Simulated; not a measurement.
These are results of DFT PBE, scalar-relativistic, plane waves, PAW, not measurements. Settings: cutoff 420 eV, Γ-centred meshes spaced at most about 0.3 Å⁻¹, and about 0.25 Å⁻¹ or finer for metals (2π included), Gaussian smearing. Spin is collinear in cells that carry moments; the others ran without spin or lost their moments.

Temperature and zero-point effects are left out.

Question: Order these relaxed structures of VSb3O by energy, lowest first, with the energy over the lowest of them.
A.
(parallel moments up to 0.2 μB)
```
V Sb O
1.0
     4.96754    0.00000    0.00000
     0.00000    4.96754    0.00000
     0.00000    0.00000    4.96754
V Sb O
1 3 1
Direct
  0.50000 0.50000 0.50000
  0.50000 0.50000 0.00000
  0.50000 0.00000 0.50000
  0.00000 0.50000 0.50000
  0.00000 0.00000 0.00000
```

B.
(no moments)
```
V Sb O
1.0
     5.04599    0.00000    0.00000
     0.00000    5.04599    0.00000
     0.00000    0.00000    5.07567
V Sb O
1 3 1
Direct
  0.50000 0.50000 0.50000
  0.50000 0.50000 0.00000
  0.50000 0.00000 0.50000
  0.00000 0.50000 0.50000
  0.00000 0.00000 0.50000
```

C.
(parallel moments up to 2.8 μB)
```
V Sb O
1.0
     4.72009    0.00000    0.00000
     0.00000    4.72009    0.00000
     0.00000    0.00000    4.72009
V Sb O
1 3 1
Direct
  0.00000 0.00000 0.00000
  0.50000 0.50000 0.00000
  0.50000 0.00000 0.50000
  0.00000 0.50000 0.50000
  0.50000 0.50000 0.50000
```

Answer: B (0 meV/atom), C (95 meV/atom), A (420 meV/atom). Forms: B P4/mmm; C antiperovskite type, Pm-3m; A antiperovskite type, Pm-3m. Counting Sb or V atoms around O (for each partner element, those within 1.25 times its shortest distance or 1.15 times the sum of covalent radii, where it is the nearest in units of that sum or under 1.3; the shortest distance is added where it is long for a bond): B has O 4 from 2.5 Å; C has O 6; A has O 12 from 3.5 Å. All come from invented guesses. The lowest form computed isn't among them: it has space group P-6m2 (No. 187), 21.7 Å³/atom and lies 58 meV/atom below the best shown. Even the lowest of the cells shown lies +0.05 eV/atom against the elements.

These runs have no spin–orbit coupling, which can matter for Sb. No Hubbard U is applied to the 3d shell of V. The magnetic state reached may not be the lowest. Cells relaxed within their symmetry can be saddle points. Some candidate types were left out of the draw beforehand, so a known form may be missing.
